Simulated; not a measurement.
**Structure optimisation: gallium, diamond**

All numbers below come from DFT, PBE, plane waves (420 eV) with PAW, scalar-relativistic.

k-point mesh 9×9×9, Fermi-Dirac smearing 0.1 eV, no spin polarisation. Cell and atoms relax.

Starting structure:

```yaml
crystal:
  lattice:
    - [0.0, 2.9796103622, 2.9796103622]
    - [2.9796103622, 0.0, 2.9796103622]
    - [2.9796103622, 2.9796103622, 0.0]
  atoms:
    - { symbol: Ga, position: [0.125, 0.125, 0.125] }
    - { symbol: Ga, position: [0.875, 0.875, 0.875] }
hamiltonian:
  xc: pbe
  pseudopotentials:
    kind: paw
    paw:
      Ga: "pseudopotentials/Ga.paw"
basis:
  ecutwfc: 420
  fft_grid_basis: typed
kpoints:
  mp_grid: { grid: [9, 9, 9], shift: [0, 0, 0] }
magnetization:
  spin_polarized: false
scf:
  occupations: { method: fermi_dirac, width: 0.1 }
relax:
  max_steps: 60
  f_tol: 0.01
  cell: {}
```

Task: The pressure at the start is -1.2 GPa. By how much does the volume change?

Result: From 26.45 to 25.43 Å³ per atom, -3.9 %. The final cell has a = 5.881 Å.

Task: How much energy does the relaxation gain?

Result: 4.0 meV per atom.

Path of the relaxation (the plane waves are chosen anew near the end, which can shift the energy a little):

```tsv
step	E − E(final) (meV/atom)	V (Å³/atom)	P (GPa)	max force (eV/Å)
0	4.00	26.453	-1.24	0.000
1	0.38	25.806	-0.47	0.000
2	-0.22	25.428	0.04	0.000
3	0.00	25.428	0.04	0.000
```

Cost: the PBE relaxation behind this (2 atoms in its input) took 11 s (wall time) on one thread (processor not recorded). The program was a development build.
